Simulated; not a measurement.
## Be2S3: competing structures

Theory: DFT PBE, scalar-relativistic, plane waves, PAW. All cells share a 420 eV cutoff and Γ-centred k meshes spaced at most about 0.3 Å⁻¹ (about 0.25 or finer for metals, 2π included). No spin polarisation.

Formation energies are uncorrected and refer to the elements' standard structures at the same level.

These are static total energies at zero pressure. Only the structures computed here compete, so a lower one can exist. Weakly bound directions are ill-defined at this level, which has no dispersion term (C2/m, Cmc2_1, Pmm2), and this can change margins and order among such cells. Kohn–Sham gaps at this level usually fall short of measured ones. The reference form of S is held partly by dispersion forces, which this level lacks.

Invented guesses were relaxed alike, and ends that match in structure were merged. ΔE counts from the first row. Coordination counts S atoms around Be (those within 1.25 times the shortest such distance or 1.15 times the sum of covalent radii, 1.27 where that leaves under three; a plus sign parts nearer from farther groups; a slash parts the counts of unlike sites). The ends were matched against large subsets of the Crystallography Open Database and the Materials Project, so a missing match doesn't prove that a structure is unreported.

```
#                                        reached from      type and space group  atoms  Å³/atom  coordination  ΔE (meV/atom)  gap on mesh (eV)  in databases
1                 a cell proposed by chemical analogy                C2 (No. 5)      5     16.0          Be 4              0              1.31      no match
2  a relaxed cell, shaken at random and relaxed again                Pc (No. 7)     10     16.1          Be 4              1              1.31      no match
3                                  Te3Pt2 type (C2/m)             C2/m (No. 12)     10     18.7          Be 4             15              0.53      no match
4                 a cell proposed by chemical analogy           P-4m2 (No. 115)      5     16.7          Be 4             34              0.24      no match
5                                         random cell                Cc (No. 9)     10     21.2        Be 3/4             43              2.11      no match
6                                Rb2Se3 type (Cmc2_1)           Cmc2_1 (No. 36)     10     16.8        Be 4/5             84              1.17      no match
7                                  Ga2Te3 type (Imm2)             Imm2 (No. 44)      5     15.7          Be 4            148              0.00      no match
8                   random cell with space group Pmm2             Pmm2 (No. 25)      5     20.8      Be 2+2/4            363              0.00      no match
9                                corundum type (R-3c)  corundum, R-3c (No. 167)     10     14.1        Be 3+3            431              0.00      no match
```

The first two are tied within the noise. The first: Space group C2 (No. 5), monoclinic, a = 4.720 Å, b = 5.211 Å, c = 6.519 Å, β = 92.6°. Be is surrounded by 4 S at 2.08–2.16 Å; S on a site of symmetry 1 is surrounded by 2 Be at 2.08–2.12 Å and 1 S at 2.11 Å; around S on a site of symmetry 2 lie 4 Be at 2.13–2.16 Å. Its energy over the elements is −0.649 eV/atom. It lies below the elements, which doesn't yet make it stable against other compounds or structures. An observed structure of this formula, if there is one, may be missing.

```cif
data_structure
_symmetry_space_group_name_H-M 'C2'
_symmetry_Int_Tables_number 5
_cell_length_a 4.7200
_cell_length_b 5.2107
_cell_length_c 6.5191
_cell_angle_alpha 90.000
_cell_angle_beta 92.634
_cell_angle_gamma 90.000
_cell_volume 160.16
loop_
_atom_site_label
_atom_site_type_symbol
_atom_site_symmetry_multiplicity
_atom_site_Wyckoff_symbol
_atom_site_fract_x
_atom_site_fract_y
_atom_site_fract_z
_atom_site_occupancy
Be1 Be 4 c 0.72371 0.22607 0.81111 1
S1 S 4 c 0.40740 0.02750 0.64390 1
S2 S 2 a 0.50000 0.49285 0.00000 1
```

The second: Space group Pc (No. 7), monoclinic, a = 6.581 Å, b = 3.512 Å, c = 6.970 Å, β = 91.4°. Around Be on its first site lie 4 S at 2.09–2.17 Å; around Be on its second site lie 4 S at 2.09–2.16 Å; S on its first site has 2 Be at 2.09–2.13 Å and 1 S at 2.10 Å; S on its second site has 2 Be at 2.09–2.10 Å and 1 S at 2.10 Å; 1 more site not described. Counting S atoms around Be, the first and the second both have Be 4. The first and the second both hold S–S pairs. Cells relaxed within their symmetry can be saddle points.
